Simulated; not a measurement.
input.yaml

```yaml
crystal:
  lattice:
    - [14.0, 0.0, 0.0]
    - [0.0, 14.4, 0.0]
    - [0.0, 0.0, 14.8]
  atoms:
    - { symbol: Sn, position: [0.5, 0.5, 0.5], spin: 0.01 }
  symmetry: { detect: false, time_reversal: true }
hamiltonian:
  xc: rpbe
  pseudopotentials:
    kind: paw
    paw:
      Sn: "pseudopotentials/Sn.paw"
basis:
  ecutwfc: 420
  fft_grid_basis: typed
kpoints:
  mp_grid: { grid: [1, 1, 1], shift: [0, 0, 0] }
magnetization:
  spin_polarized: true
scf:
  occupations: { method: fermi_dirac, width: 0.01 }
```

Output

```
Engine: dft, aarch64-unknown-linux-gnu
Pseudopotentials: kind: paw
Pseudopotential: Sn, paw, valence charge 14, recommended cutoff 420 eV (normal) 
Functional definition: RPBE
  parameter kappa = 0.804
  parameter beta = 0.06672455060314922
  exchange = rpbe_x(kappa = kappa, mu = beta*pi^2/3)
  correlation = pbe_c(beta = beta)
Crystal: 1 atoms, lattice volume = 2983.680 Å³
Basis set: ecut = 420 eV, 58327 PW (Γ)
Bands: 12, of which v1, the nominal top of the filled ones, is band 7 counted from 1 (6 counted from 0)
Symmetry: 1 space group operations
k-points: 1
Non-local potential: Sn, projectors of the file, l = 0: 2, l = 1: 2, l = 2: 2, l = 3: 2
PAW form: soft (Blöchl's): semilocal exchange-correlation on the pseudo side does not see the compensation charge
PAW frozen core: Sn, regenerated for the run's functional, and the local potential with it (the file was generated under x = pbe(κ = 0.804, μ = 0.2195149727645171), c = pbe(β = 0.06672455060314922))
PAW one-centre angular grid: Sn, 590 points (default); XC on 64 Gauss nodes
Initial density: superposition of atomic densities (neutral atoms: chi_scale 0, normalization atom)
Starting moments: Σ|m| = 0.01 μB on 1 of 1 site
Initial wavefunctions: pseudopotential atomic-orbital guess
Functional: x = rpbe, c = pbe(β = 0.06672455060314922)
iter 1 solved again at ethr=7.64e-6 eV; its pass at ethr=3.10e-3 eV (dr2=1.07e-3 eV) is discarded
SCF iter   1: F=—  HF=-6029.342301 eV  |F-HF|=—  |Δ(HF+E_count)|=         —  Δρ=2.41e-4 (↑1.75e-4 ↓2.41e-4)  dr2=8.00e-4  dr2_m=1.02e-3  M=0.162 μB ∫|m|=0.162 μB  β_m=1.00  ethr=7.64e-6  ⟨swp⟩=7.0  Hψ=258  notcnv=0
spin=Collinear: Resta preconditioning applied to the charge; magnetization (m = ρ↑ − ρ↓) channel mixes plain (no charge-response kernel on spin).
SCF iter   2: F=—  HF=-6029.425409 eV  |F-HF|=—  |Δ(HF+E_count)|=   8.31e-2  Δρ=2.34e-3 (↑2.33e-3 ↓2.34e-3)  dr2=1.83e-4  dr2_m=1.49e-1  M=2.000 μB ∫|m|=2.000 μB  β_m=1.00  ethr=5.71e-6  ⟨swp⟩=6.5  Hψ=66  notcnv=0
SCF iter   3: F=—  HF=-6030.002216 eV  |F-HF|=—  |Δ(HF+E_count)|=   5.77e-1  Δρ=2.46e-4 (↑2.46e-4 ↓2.36e-4)  dr2=2.70e-3  dr2_m=1.45e-3  M=2.000 μB ∫|m|=2.000 μB  β_m=1.00  ethr=1.30e-6  ⟨swp⟩=9.0  Hψ=108  notcnv=0  defer=3
SCF iter   4: F=—  HF=-6030.002980 eV  |F-HF|=—  |Δ(HF+E_count)|=   7.64e-4  Δρ=1.21e-4 (↑1.21e-4 ↓5.61e-5)  dr2=3.50e-3  dr2_m=5.45e-5  M=2.000 μB ∫|m|=2.000 μB  β_m=1.00  ethr=1.30e-6  ⟨swp⟩=6.5  Hψ=86  notcnv=0  defer=2
SCF iter   5: F=—  HF=-6030.003808 eV  |F-HF|=—  |Δ(HF+E_count)|=   8.28e-4  Δρ=3.75e-4 (↑3.75e-4 ↓6.35e-5)  dr2=1.25e-2  dr2_m=8.11e-4  M=2.000 μB ∫|m|=2.000 μB  β_m=1.00  ethr=1.30e-6  ⟨swp⟩=2.5  Hψ=32  notcnv=0  defer=2
SCF iter   6: F=—  HF=-6030.016168 eV  |F-HF|=—  |Δ(HF+E_count)|=   1.24e-2  Δρ=1.72e-3 (↑1.72e-3 ↓1.46e-4)  dr2=2.12e-1  dr2_m=1.72e-2  M=2.000 μB ∫|m|=2.000 μB  β_m=1.00  ethr=1.30e-6  ⟨swp⟩=4.5  Hψ=59  notcnv=0  defer=2
...
SCF iter  67: F=—  HF=-6030.027116 eV  |F-HF|=—  |Δ(HF+E_count)|=   2.61e-7  Δρ=2.41e-6 (↑2.41e-6 ↓6.22e-7)  dr2=3.21e-7  dr2_m=4.59e-8  M=2.000 μB ∫|m|=2.006 μB  ethr=1.62e-10  ⟨swp⟩=3.5  Hψ=121  notcnv=0
SCF iter  68: F=—  HF=-6030.027117 eV  |F-HF|=—  |Δ(HF+E_count)|=   9.90e-7  Δρ=8.53e-7 (↑8.53e-7 ↓8.07e-7)  dr2=7.40e-8  dr2_m=4.13e-9  M=2.000 μB ∫|m|=2.006 μB  ethr=1.62e-10  ⟨swp⟩=3.5  Hψ=119  notcnv=0
SCF iter  69: F=—  HF=-6030.027127 eV  |F-HF|=—  |Δ(HF+E_count)|=   1.04e-5  Δρ=3.00e-6 (↑2.59e-6 ↓3.00e-6)  dr2=7.72e-7  dr2_m=3.68e-8  M=2.000 μB ∫|m|=2.006 μB  ethr=1.62e-10  ⟨swp⟩=8.5  Hψ=169  notcnv=0
SCF iter  70: F=—  HF=-6030.027136 eV  |F-HF|=—  |Δ(HF+E_count)|=   8.56e-6  Δρ=3.02e-6 (↑3.02e-6 ↓2.65e-6)  dr2=9.96e-7  dr2_m=4.06e-8  M=2.000 μB ∫|m|=2.006 μB  ethr=1.62e-10  ⟨swp⟩=8.5  Hψ=164  notcnv=0
SCF iter  71: F=—  HF=-6030.027136 eV  |F-HF|=—  |Δ(HF+E_count)|=   8.89e-8  Δρ=1.16e-6 (↑1.16e-6 ↓1.01e-6)  dr2=1.34e-7  dr2_m=6.17e-9  M=2.000 μB ∫|m|=2.006 μB  ethr=1.62e-10  ⟨swp⟩=3.5  Hψ=119  notcnv=0
SCF iter  72: F=—  HF=-6030.027136 eV  |F-HF|=—  |Δ(HF+E_count)|=   2.37e-8  Δρ=4.39e-7 (↑4.39e-7 ↓1.76e-7)  dr2=1.46e-8  dr2_m=1.61e-9  M=2.000 μB ∫|m|=2.006 μB  ethr=1.62e-10  ⟨swp⟩=2.5  Hψ=87  notcnv=0
SCF iter  73: F=-6030.027136 eV  HF=-6030.027136 eV  |F-HF|=6.06e-9  |Δ(HF+E_count)|=   8.18e-8  Δρ=2.72e-7 (↑2.57e-7 ↓2.72e-7)  dr2=9.41e-9  dr2_m=3.49e-10  M=2.000 μB ∫|m|=2.006 μB  ethr=1.04e-10  ⟨swp⟩=3.0  Hψ=95  notcnv=0
SCF iter  74: F=-6030.027136 eV  HF=-6030.027136 eV  |F-HF|=6.05e-9  |Δ(HF+E_count)|=  4.00e-11  Δρ=2.72e-7 (↑2.57e-7 ↓2.72e-7)  dr2=9.41e-9  dr2_m=3.48e-10  M=2.000 μB ∫|m|=2.006 μB  ethr=6.72e-11  ⟨swp⟩=1.0  Hψ=82  notcnv=0
SCF 1 converged in 74 iterations: F = -6030.027136 eV  dr2 = 9.41e-9
Following the negative reading down, search 1: the free energy F (with its fill's electron-count term) along its direction. At the converged state itself: F - F(close) = +5.184e-11 eV
  point 1 (+, 4.0e-4 eV away): F - F(close) = +2.037e-6 eV
  point 2 (+, 1.6e-3 eV away): F - F(close) = +5.875e-6 eV
  point 3 (+, 6.4e-3 eV away): F - F(close) = +2.109e-5 eV
  point 4 (+, 2.6e-2 eV away): F - F(close) = +1.191e-4 eV
  point 5 (-, 4.0e-4 eV away): F - F(close) = -6.564e-7 eV
  point 6 (-, 1.6e-3 eV away): F - F(close) = +7.151e-7 eV
  point 7 (-, 6.4e-3 eV away): F - F(close) = +1.175e-5 eV
  point 8 (-, 2.6e-2 eV away): F - F(close) = +1.076e-4 eV
iteration 74: the least curvature of the free energy that was read at this close is 0.007 (0.570 in the run's own bands): near zero (its residual is 0.004), and the free energy falls along no way that was tried (none was if the reading's last walks met no value under 0.05)
The SCF converged. A probe of the SCF map at the close read a value of the dielectric operator 1 − χ₀K of -0.029.
The result is that of the SCF whose close was followed: no lower state was reached; 0 iterations were spent on what was left
SCF converged after 74 iterations
Magnetization: 2.0000 μB (8.0000 up, 6.0000 down)
Absolute magnetization: 2.0185 μB (∫|ρ↑−ρ↓|, with the PAW one-centre terms)
Spin contamination: 0.0025 ħ² per cell (⟨S²⟩ above its minimum at these occupations)
Per-site moments (μB) at R_I (Å): [(1.9998490427238291, 5.775)]
Free energy (F): -6030.027136 eV
Harris-Foulkes:  -6030.027136 eV  (|F-HF|=6.05e-9)
Internal energy: -6030.027063 eV  (E = F + TS)
E sigma→0 (E₀):  -6030.027099 eV
Entropy (-TS):   -0.000073 eV (-0.073 meV/atom)
Fermi energy:    -3.874590 eV
--- Per-component energies (eV) ---
  E_band       = -283.289901
  E_kinetic    = 183.764525
  E_local      = -2767.927089  (includes V_loc(G=0)·N_el)
  E_nonlocal   = -33.740192
  E_hartree    = 1388.897296
  E_xc         = -381.612905
  E_vxc        = -92.464364  (∫ρ·V_xc dr)
  E_paw        = -4141.533279  (= ΣΔE_a)
  E_vpaw       = -350.715806  (= ΣTr[D̂ρ^β])
  E_aug_tail   = -0.000000  (compensation charges beyond the density's cutoff)
  E_ewald      = -277.901696
  E_core_change = 0.026277  (= ΣΔE_core)
  E_smearing   = -0.000073  (= −TS)
  E_closure    = -0.000000  (closes the sum)
  Σ components = -6030.027136   (vs F -6030.027136, Δ=0.00e0)
--- Band table (eV) ---
  k-point 0 ↑: bands = ["-25.7605", "-25.6813", "-25.6813", "-25.4117", "-25.4117", "-10.7028", "-3.9598", "-3.9598", "-3.7963", "-0.5513", "0.3592", "0.3940"]
  k-point 0 ↓: bands = ["-25.6871", "-25.5617", "-25.5617", "-25.2057", "-25.2057", "-9.4991", "-3.1661", "-2.3936", "-2.3935", "-0.0036", "0.6659", "0.7714"]
```

Run time: the run behind this took 3.3 min (wall time) on 2 threads (processor not recorded). The program was a development build.
